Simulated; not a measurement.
input.yaml

```yaml
crystal:
  lattice:
    - [3.8155326227, 0.0, 0.0]
    - [-1.9077663113, 3.3043481802, 0.0]
    - [0.0, 0.0, 2.3964231065]
  atoms:
    - { symbol: Fe, position: [1.0, 1.0, 0.0] }
    - { symbol: Fe, position: [0.3333333333, 0.6666666667, 0.5] }
    - { symbol: Fe, position: [0.6666666667, 0.3333333333, 0.5] }
hamiltonian:
  xc: r2scan
  pseudopotentials:
    kind: paw
    paw:
      Fe: "pseudopotentials/Fe.paw"
basis:
  ecutwfc: 500
  fft_grid_basis: typed
kpoints:
  mp_grid: { grid: [13, 13, 17], shift: [0, 0, 0] }
magnetization:
  spin_polarized: false
scf:
  occupations: { method: fermi_dirac, width: 0.1 }
output:
  write_density: true
  write_potential: true
  elf: true
  volumetric_format: npy
```

and its output:

```
Engine: dft, x86_64-unknown-linux-gnu
Pseudopotentials: kind: paw
Pseudopotential: Fe, paw, valence charge 16, recommended cutoff 500 eV (meta_gga) 
Functional definition: r2SCAN
  parameter k0 = 0.174
  parameter k1 = 0.065
  parameter a1 = 4.9479
  exchange = r2scan_x(k0 = k0, k1 = k1, a1 = a1)
  correlation = r2scan_c
Crystal: 3 atoms, lattice volume = 30.214 Å³
Basis set: ecut = 500 eV, 771 PW (Γ), exchange–correlation on 120×120×72 points (64 copies of the dense FFT grid, shifted against one another)
Bands: 29, of which v1, the nominal top of the filled ones, is band 24 counted from 1 (23 counted from 0)
Symmetry: 24 space group operations
Space group: P6/mmm (ITA 191), of the structure as read, at distance tolerance 3.1e-5 Å
k-points: 189 of 2873
Non-local potential: Fe, projectors of the file, l = 0: 3, l = 1: 2, l = 2: 3, l = 3: 1
PAW form: soft (Blöchl's): semilocal exchange-correlation on the pseudo side does not see the compensation charge
PAW frozen core: Fe, regenerated for the run's functional (the file was generated under x = pbe(κ = 0.804, μ = 0.2195149727645171), c = pbe(β = 0.06672455060314922))
PAW one-centre angular grid: Fe, 590 points (default); XC on 160 Gauss nodes
Initial density: superposition of atomic densities (neutral atoms: chi_scale 0, normalization atom), corrected by the library's trained network
Initial wavefunctions: pseudopotential atomic-orbital guess
Functional: x = r2scan, c = r2scan; τ floored in thin density (d = 2e-4 eV/Å³)
SCF iter   1: F=—  HF=-13455.103097 eV  |F-HF|=—  |Δ(HF+E_count)|=         —  Δρ=3.34e-2  dr2=3.34e-1  dr2_τ=1.57e-1  ethr=1.77e-3  ⟨swp⟩=5.6  Hψ=42188  notcnv=0  defer=66
automatic band count: the SCF goes on with 34 bands, as 29 were too few: the levels above may hold too much charge
SCF iter   2: F=—  HF=-13455.488655 eV  |F-HF|=—  |Δ(HF+E_count)|=   3.86e-1  Δρ=1.48e-1  dr2=6.79e0  dr2_τ=7.67e-2  ethr=6.95e-4  ⟨swp⟩=3.1  Hψ=12358  notcnv=0  defer=198  recentre
SCF iter   3: F=—  HF=-13455.258401 eV  |F-HF|=—  |Δ(HF+E_count)|=   2.30e-1  Δρ=2.79e-2  dr2=2.47e-1  dr2_τ=2.59e-3  ethr=6.95e-4  ⟨swp⟩=3.1  Hψ=10377  notcnv=0  defer=198
SCF iter   4: F=—  HF=-13455.250835 eV  |F-HF|=—  |Δ(HF+E_count)|=   7.57e-3  Δρ=7.01e-3  dr2=3.45e-3  dr2_τ=4.74e-4  ethr=5.14e-4  ⟨swp⟩=2.0  Hψ=8394  notcnv=0  defer=198
SCF iter   5: F=—  HF=-13455.251273 eV  |F-HF|=—  |Δ(HF+E_count)|=   4.38e-4  Δρ=4.41e-3  dr2=1.25e-3  dr2_τ=1.71e-4  ethr=7.19e-6  ⟨swp⟩=1.1  Hψ=6382  notcnv=0  defer=198
SCF iter   6: F=—  HF=-13455.252408 eV  |F-HF|=—  |Δ(HF+E_count)|=   1.13e-3  Δρ=4.62e-3  dr2=5.93e-3  dr2_τ=1.09e-4  ethr=2.61e-6  ⟨swp⟩=2.0  Hψ=10249  notcnv=0  defer=198
SCF iter   7: F=—  HF=-13455.252402 eV  |F-HF|=—  |Δ(HF+E_count)|=   5.61e-6  Δρ=1.17e-3  dr2=2.96e-4  dr2_τ=2.98e-6  ethr=2.61e-6  ⟨swp⟩=1.0  Hψ=6236  notcnv=0  defer=198
SCF iter   8: F=—  HF=-13455.252384 eV  |F-HF|=—  |Δ(HF+E_count)|=   1.81e-5  Δρ=4.72e-4  dr2=6.28e-5  dr2_τ=5.86e-7  ethr=6.17e-7  ⟨swp⟩=1.9  Hψ=8018  notcnv=0  defer=198
SCF iter   9: F=—  HF=-13455.252383 eV  |F-HF|=—  |Δ(HF+E_count)|=   1.27e-6  Δρ=3.09e-4  dr2=3.02e-5  dr2_τ=3.46e-7  ethr=1.31e-7  ⟨swp⟩=1.0  Hψ=6237  notcnv=0  defer=198
SCF iter  10: F=—  HF=-13455.252382 eV  |F-HF|=—  |Δ(HF+E_count)|=   4.75e-7  Δρ=1.82e-4  dr2=1.06e-5  dr2_τ=1.34e-7  ethr=6.30e-8  ⟨swp⟩=1.0  Hψ=6228  notcnv=0  defer=198
SCF iter  11: F=—  HF=-13455.252382 eV  |F-HF|=—  |Δ(HF+E_count)|=   3.28e-7  Δρ=1.97e-5  dr2=1.25e-7  dr2_τ=2.30e-9  ethr=2.21e-8  ⟨swp⟩=1.0  Hψ=6226  notcnv=0  defer=198
SCF iter  12: F=-13455.252382 eV  HF=-13455.252382 eV  |F-HF|=1.20e-9  |Δ(HF+E_count)|=   3.66e-9  Δρ=1.92e-6  dr2=1.30e-9  dr2_τ=3.47e-11  ethr=2.08e-10  ⟨swp⟩=5.8  Hψ=14300  notcnv=0
SCF 1 converged in 12 iterations: F = -13455.252382 eV  dr2 = 1.30e-9
SCF converged after 12 iterations
Free energy (F): -13455.252382 eV
Harris-Foulkes:  -13455.252382 eV  (|F-HF|=1.20e-9)
Internal energy: -13455.092206 eV  (E = F + TS)
E sigma→0 (E₀):  -13455.172294 eV
Entropy (-TS):   -0.160176 eV (-53.392 meV/atom)
Fermi energy:    21.361657 eV
--- Per-component energies (eV) ---
  E_band       = -580.633370
  E_kinetic    = 1068.368128
  E_local      = -5767.127746  (includes V_loc(G=0)·N_el)
  E_nonlocal   = 648.135551
  E_hartree    = 2447.117809
  E_xc         = -345.034163
  E_vxc        = -512.816658  (∫ρ·V_xc dr)
  E_paw        = -4125.409514  (= ΣΔE_a)
  E_vpaw       = -948.569610  (= ΣTr[D̂ρ^β])
  E_aug_tail   = 0.000758  (compensation charges beyond the density's cutoff)
  E_vtau       = 37.140978  (kinetic-family band-sum trace: ∫τ·v_τ [+ j·A + Jᵃ·Aᵃ] dr)
  E_ewald      = -7380.274604
  E_core_change = -0.868425  (= ΣΔE_core)
  E_smearing   = -0.160176  (= −TS)
  E_closure    = 0.000000  (closes the sum)
  Σ components = -13455.252382   (vs F -13455.252382, Δ=0.00e0)
--- Band table (eV; the first three rows and the last of 189) ---
  k-point 0: bands = ["-69.3469", "-69.1388", "-69.1098", "-34.2697", "-34.2697", "-33.9495", "-33.9495", "-33.7695", "-33.6066", "-33.5855", "-33.5855", "-33.5736", "11.6369", "16.5084", "18.1879", "18.1879", "18.2378", "18.2378", "18.8094", "19.4013", "19.9054", "19.9054", "20.4621", "20.4621", "20.5273", "20.5273", "22.4180", "22.4180", "29.6598", "29.6598", "29.6739", "29.6739", "32.9856", "33.1192"]
  k-point 1: bands = ["-69.3447", "-69.1373", "-69.1087", "-34.2681", "-34.2681", "-33.9454", "-33.9454", "-33.7821", "-33.6190", "-33.5882", "-33.5871", "-33.5871", "11.7438", "16.5758", "18.1221", "18.1221", "18.1856", "18.1856", "18.9190", "19.4736", "19.8242", "19.8242", "20.5270", "20.5270", "20.5849", "20.5849", "22.3890", "22.3890", "29.7671", "29.7671", "29.7703", "29.7703", "32.9874", "33.1219"]
  k-point 2: bands = ["-69.3384", "-69.1330", "-69.1055", "-34.2634", "-34.2634", "-33.9334", "-33.9334", "-33.8179", "-33.6543", "-33.6299", "-33.5918", "-33.5918", "12.0592", "16.7659", "17.9338", "17.9338", "18.0411", "18.0411", "19.2394", "19.6888", "19.7056", "19.7056", "20.5158", "20.5158", "20.8245", "20.8245", "22.3161", "22.3161", "30.0396", "30.0396", "30.0917", "30.0917", "32.9533", "33.1276"]
  k-point 188: bands = ["-69.1964", "-69.1783", "-69.0778", "-34.3681", "-34.1081", "-34.0802", "-33.9838", "-33.9446", "-33.8942", "-33.7434", "-33.7311", "-33.6056", "15.9497", "17.1443", "17.5137", "17.5386", "17.7063", "17.8814", "18.9877", "19.4268", "19.8002", "19.8894", "20.9341", "22.0893", "22.3532", "22.4171", "22.5782", "23.5536", "25.7332", "26.7357", "29.8611", "30.1187", "31.0597", "39.0619"]
```

Command:

```sh
dft run input.yaml --threads 1 --pin off --max-ram 3584MiB --backend cpu --events-out ev --progress --plain --runs-dir out
```

On 1 thread of Intel(R) Xeon(R) Platinum 8259CL CPU @ 2.50GHz (Skylake/Cascade Lake) (shared host) this took about 53 s of wall time and 53 s of CPU time.
